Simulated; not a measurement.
**N (P2_13): point defect (interstitial) in a supercell in Python**

Computed with an electronic-structure code through its Python package. Level of theory: DFT LDA, plane waves, PAW.

## 1. Starting point

The structure is cubic, space group P2_13 (No. 198). Conventional cell: a = 5.815 Å, b = 5.815 Å, c = 5.815 Å, α = 90.00°, β = 90.00°, γ = 90.00°. N (site symmetry 3) is surrounded by 1 N at 1.11 Å.

The script holds or builds the structure itself.

## 2. The script

File defect_n.py:

```python
"""An interstitial in a supercell of N, against the perfect cell."""

import warnings

import dft as az
import numpy as np

params = {
    "functional": "lda",
    "mesh": (1, 2, 2),
    "smearing": "gaussian",
    "smearing_width": 0.05,
}


def main() -> None:
    warnings.simplefilter("ignore", az.DeckWarning)

    lattice = az.Lattice.of(
        (5.815102, 0.0, 0.0),
        (0.0, 5.815102, 0.0),
        (0.0, 0.0, 5.815102),
    )
    sites = [
        ("N", (0.063901, 0.063901, 0.063901)),
        ("N", (0.436099, 0.936099, 0.563901)),
        ("N", (0.563901, 0.436099, 0.936099)),
        ("N", (0.936099, 0.563901, 0.436099)),
        ("N", (0.954139, 0.954139, 0.954139)),
        ("N", (0.545861, 0.045861, 0.454139)),
        ("N", (0.454139, 0.545861, 0.045861)),
        ("N", (0.045861, 0.454139, 0.545861)),
    ]
    material = az.Crystal(lattice=lattice)
    for symbol, position in sites:
        material = material.atom(symbol, position)
    host = material.supercell(2, 1, 1)
    defective = host.interstitial("H", at=(0.0, 0.0, 0.5))

    def settled(structure):
        return (
            structure.calculation()
            .functional(params["functional"])
            .kpoints(*params["mesh"])
            .occupations(params["smearing"], width=params["smearing_width"])
            .band_table()
        )


    perfect = settled(host).run(threads=1).report
    setup = settled(defective).forces()
    out = setup.run(threads=1)
    rep = out.report

    n_host, n_defect = len(perfect["lattice"]["sites"]), len(rep["lattice"]["sites"])
    print(f"perfect cell: {n_host} atoms, F = {perfect['free_energy_ev']:.4f} eV")
    print(f"defect cell:  {n_defect} atoms, F = {rep['free_energy_ev']:.4f} eV")
    # chemical potentials are still to be added to this difference
    print(f"difference {rep['free_energy_ev'] - perfect['free_energy_ev']:.4f} eV (no chemical potentials)")

    pull = np.linalg.norm(rep["forces_ev_ang"], axis=1)
    for atom in np.argsort(-pull)[:5]:
        print(f"force on {out.lattice.sites[atom].symbol}{atom}: {pull[atom]:.3f} eV/A")


if __name__ == "__main__":
    main()
```

## 3. The input behind the calls

The engine receives this input (first run):

```yaml
crystal:
  lattice:
    - [5.815102, 0.0, 0.0]
    - [0.0, 5.815102, 0.0]
    - [0.0, 0.0, 5.815102]
  atoms:
    - { symbol: "N", position: [0.063901, 0.063901, 0.063901] }
    - { symbol: "N", position: [0.436099, 0.936099, 0.563901] }
    - { symbol: "N", position: [0.563901, 0.436099, 0.936099] }
    - { symbol: "N", position: [0.936099, 0.563901, 0.436099] }
    - { symbol: "N", position: [0.954139, 0.954139, 0.954139] }
    - { symbol: "N", position: [0.545861, 0.045861, 0.454139] }
    - { symbol: "N", position: [0.454139, 0.545861, 0.045861] }
    - { symbol: "N", position: [0.045861, 0.454139, 0.545861] }
  supercell: [2, 1, 1]
kpoints:
  mp_grid:
    grid: [1, 2, 2]
hamiltonian:
  xc: lda
scf:
  occupations:
    method: gaussian
    width: 0.05
output:
  eigenvalues: true
```

## 4. Running it

The run is started by

```sh
> python defect_n.py
```

**Question.** How long does this script take on 1 thread of Intel Xeon Platinum 8488C (Sapphire Rapids), shared host, and how much memory does it need?

About 8.3 s, with a peak of 0.56 GiB.
